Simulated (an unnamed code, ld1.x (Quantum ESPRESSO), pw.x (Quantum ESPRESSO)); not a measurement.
## From atom to crystal: TM potential for platinum (Pt)

* Element: Pt
* Generator: ld1.x (Quantum ESPRESSO) 7.5
* Type: norm-conserving Troullier–Martins (Kleinman–Bylander form)
* Functional: PBE
* Relativity: scalar-relativistic
* Frozen core: [Xe] 4f14
* Valence charge: 10
* Reference configuration: 5d9 6s1 6p0
* Partial waves: 6p (bound, empty): rc 3.50 bohr; 5d (bound): rc 1.55 bohr; 5f channel at -0.1 Ry: rc 3.65 bohr; 6s (bound): rc 1.75 bohr
* Local potential: the s channel
* Core correction: a·sin(br)/r model core inside 1.25 bohr

Atomic tests: cutoffs needed: 40 Ry and 70 Ry (the cutoffs (Ry, on a coarse ladder) from which the occupation-weighted sum of valence levels, in a spherical-Bessel basis at the reference potential, stays within 10 and 1 mRy of its value at 400 Ry); ghost test: no extra level below or beside the all-electron valence levels (p, d, f, s tested) (spherical-Bessel basis up to 400 Ry, 20 bohr box); largest excitation error: -337 meV (all-electron minus pseudo) for 5d7 6s0 6p0, out of 7 test configurations.

Crystal test: bcc Pt in pw.x 7.5, no spin, 15³ k-points, Fermi–Dirac smearing 0.01 Ry, cutoffs 85/340 Ry. The reference is all-electron LAPW (unnamed code) with the same functional, mesh and smearing; V0 and B0 come from Birch–Murnaghan fits to the pressures at five volumes. Errors are pseudo minus all-electron; Δ is the rms difference of the E(V) curves that follow from these fits, minima aligned, over ±6 % about the mean V0. Mesh and smearing are coarse, so the numbers serve the comparison and aren't converged zero-temperature values; the lattice is a test structure that the element need not adopt.

All-electron: a0 = 3.165 Å (V0 = 15.85 Å³/atom), B0 = 235.3 GPa.

Question: How far does the potential miss the all-electron equation of state?

Answer: mean pressure error (GPa): +0.49; a0 (Å): 3.167; a0 error (%): +0.07; B0 error (%): -2.1; Δ (meV/atom): 1.7. The largest radius (3.65 bohr) exceeds half the bond length (2.59 bohr), so the spheres overlap, which is one possible source of error among others.

| V (Å³/atom) | P all-electron (GPa) | P pseudo (GPa) |
| --- | --- | --- |
| 15.066 | 13.63 | 13.98 |
| 15.463 | 6.17 | 6.62 |
| 15.859 | -0.19 | 0.32 |
| 16.255 | -5.60 | -5.03 |
| 16.652 | -10.19 | -9.62 |

Question: At the middle volume, how do free energy and pressure move when the wave cutoff is lowered (ecutrho kept at four times it)?

Answer:

```json
{"cutoff (Ry)": "38", "shift of F (meV/atom)": "+208.4", "shift of P (GPa)": "-15.50"}
{"cutoff (Ry)": "51", "shift of F (meV/atom)": "+39.8", "shift of P (GPa)": "-0.16"}
{"cutoff (Ry)": "68", "shift of F (meV/atom)": "+12.8", "shift of P (GPa)": "-0.90"}
```

Input at the middle volume:

```
&control
  calculation='scf', prefix='x', pseudo_dir='./', outdir='./tmp', tstress=.true., disk_io='none'
/
&system
  ibrav=0, nat=1, ntyp=1, ecutwfc=85, ecutrho=340, nbnd=12,
  occupations='smearing', smearing='fd', degauss=0.01
/
&electrons
  conv_thr=1e-09, mixing_beta=0.4, electron_maxstep=70
/
ATOMIC_SPECIES
Pt 1.0 Pt.UPF
CELL_PARAMETERS angstrom
  -1.58272430 1.58272430 1.58272430
  1.58272430 -1.58272430 1.58272430
  1.58272430 1.58272430 -1.58272430
ATOMIC_POSITIONS crystal
Pt 0.0000 0.0000 0.0000
K_POINTS automatic
15 15 15 0 0 0
```

```bash
pw.x < Pt.scf.in > Pt.scf.out
```

Lines of the output:

```
Message from routine setup:
     using ibrav=0 with symmetry is DISCOURAGED, use correct ibrav instead
     lattice parameter (alat)  =       5.1804  a.u.
     unit-cell volume          =     107.0218 (a.u.)^3
     number of electrons       =        10.00
     number of Kohn-Sham states=           12
     kinetic-energy cutoff     =      85.0000  Ry
     charge density cutoff     =     340.0000  Ry
     scf convergence threshold =      1.0E-09
     Exchange-correlation= PBE
     number of k points=   120  Fermi-Dirac smearing, width (Ry)=  0.0100
     iteration #  1     ecut=    85.00 Ry     beta= 0.40
     total energy              =     -68.23158265 Ry
     estimated scf accuracy    <       0.08440383 Ry
     iteration #  2     ecut=    85.00 Ry     beta= 0.40
     total energy              =     -68.24223376 Ry
     estimated scf accuracy    <       0.00263615 Ry
     iteration #  3     ecut=    85.00 Ry     beta= 0.40
     total energy              =     -68.24261818 Ry
     estimated scf accuracy    <       0.00024450 Ry
     iteration #  4     ecut=    85.00 Ry     beta= 0.40
     total energy              =     -68.24262795 Ry
     estimated scf accuracy    <       0.00000305 Ry
     iteration #  5     ecut=    85.00 Ry     beta= 0.40
     total energy              =     -68.24262853 Ry
     estimated scf accuracy    <       0.00000035 Ry
     iteration #  6     ecut=    85.00 Ry     beta= 0.40
     total energy              =     -68.24262859 Ry
     estimated scf accuracy    <       0.00000002 Ry
     iteration #  7     ecut=    85.00 Ry     beta= 0.40
     the Fermi energy is    16.3404 ev
!    total energy              =     -68.24262859 Ry
     estimated scf accuracy    <          1.6E-10 Ry
     smearing contrib. (-TS)   =      -0.00437331 Ry
     The total energy is F=E-TS. E is the sum of the following terms:
     one-electron contribution =      15.31829208 Ry
     hartree contribution      =       4.36929718 Ry
     xc contribution           =     -27.08772490 Ry
     ewald contribution        =     -60.83811965 Ry
     convergence has been achieved in   7 iterations
          total   stress  (Ry/bohr**3)                   (kbar)     P=        3.20
     Message from routine punch:
     Nothing written, as per user request (disk_io='none')
```

The run at the middle volume (120 k-points, 7 iterations) took about 10 s on one core of a shared host (AMD EPYC 9R45 96-Core Processor, 96 threads, 376 GiB, load 37).
